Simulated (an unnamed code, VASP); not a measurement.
## Two plane-wave programs on Ru

The input INCAR:

```
ALGO     = Normal         # electronic algorithm
EDIFF    = 1E-7           # SCF threshold, eV
ENCUT    = 520            # plane-wave cutoff, eV
GGA      = PS             # functional
ISIF     = 2              # what is computed and relaxed
ISMEAR   = -1             # smearing method
LASPH    = T              # aspherical terms in the spheres
LCHARG   = F              # write CHGCAR
LREAL    = F              # projectors in reciprocal space
LWAVE    = F              # write WAVECAR
NBANDS   = 43             # bands
NELM     = 60             # most SCF steps
PREC     = Accurate       # precision mode
SIGMA    = 0.05           # smearing width, eV
```

Contents of KPOINTS:

```
k-points
0
Gamma
  15 15 1
```

The input POSCAR:

```
Ru
1.0
    2.6902492208      0.0000000000      0.0000000000
   -1.3451246104      2.3298241677      0.0000000000
    0.0000000000      0.0000000000     24.4996000000
Ru
5
Direct
    0.0000000000      0.0000000000      0.3290055841
    0.3333333333      0.6666666667      0.4126383115
    0.0000000000      0.0000000000      0.4999999992
    0.3333333333      0.6666666667      0.5873616884
    0.0000000000      0.0000000000      0.6709944164
```

Input for the unnamed code:

```yaml
crystal:
  lattice:
    - [2.6902492208, 0.0, 0.0]
    - [-1.3451246104, 2.3298241677, 0.0]
    - [0.0, 0.0, 24.4996]
  atoms:
    - { symbol: Ru, position: [0.0, 0.0, 0.3290055841] }
    - { symbol: Ru, position: [0.3333333333, 0.6666666667, 0.4126383115] }
    - { symbol: Ru, position: [0.0, 0.0, 0.4999999992] }
    - { symbol: Ru, position: [0.3333333333, 0.6666666667, 0.5873616884] }
    - { symbol: Ru, position: [0.0, 0.0, 0.6709944164] }
kpoints:
  mp_grid: { grid: [15, 15, 1] }
scf:
  occupations: { method: fermi_dirac, width: 0.05 }
hamiltonian:
  xc: pbesol
  pseudopotentials: { kind: paw }
output:
  forces: true
  stress: true
  eigenvalues: true
  core_levels:
    shells: { Ru: ["3d"] }
    counted_from: fermi_level
    add_spin: false
  write_density: true
  write_potential: true
  elf: true
  volumetric_format: npy
```

Alike in both runs: task single point; functional PBEsol; k mesh 15 × 15 × 1; occupations fermi-dirac, width 0.05 eV; no spin polarisation.

|  | VASP | unnamed code |
| --- | --- | --- |
| version | VASP 6.6.1 | unnamed code |
| potentials or method | VASP PAW PBE potentials, release 64 (Ru_pv) | PAW with the unnamed code's default frozen-core files, scalar-relativistic |
| plane-wave cutoff (eV) | 520 | 420 |
| valence electrons in the cell | 70 | 80 |

|  | VASP | unnamed code | unnamed code less VASP |
| --- | --- | --- | --- |
| rms of the force components (eV/Å) | 0.006 | 0.003 | -0.0025 |

Atom by atom the forces differ by 0.008 eV/Å (rms over components). The two sets of potentials don't hold the same shells in valence. The unnamed code warned: «xc_potential_rough_in_thin_density».

Caveats: the PAW data sets were made with another functional, which shifts forces and pressure a little (VASP).

Cost of the runs:

|  | unnamed code | VASP |
| --- | --- | --- |
| wall time | 36 s | not given |
| run on | 2 threads | 1 core |
| processor | Intel Xeon Platinum 8488C (Sapphire Rapids) | Intel Xeon 6975P-C (Granite Rapids) |
| launch command | `dft run input.yaml --threads 2 --pin off --max-ram 4096MiB --backend cpu --events-out ev --progress --plain --runs-dir out` | `mpirun -np 1 vasp_std > vasp.out` |

Each time is that of a single run on a host shared with other jobs, which can slow it. A time includes anything else that the run computed. The unnamed code was a development build. These times show the scale of the cost.
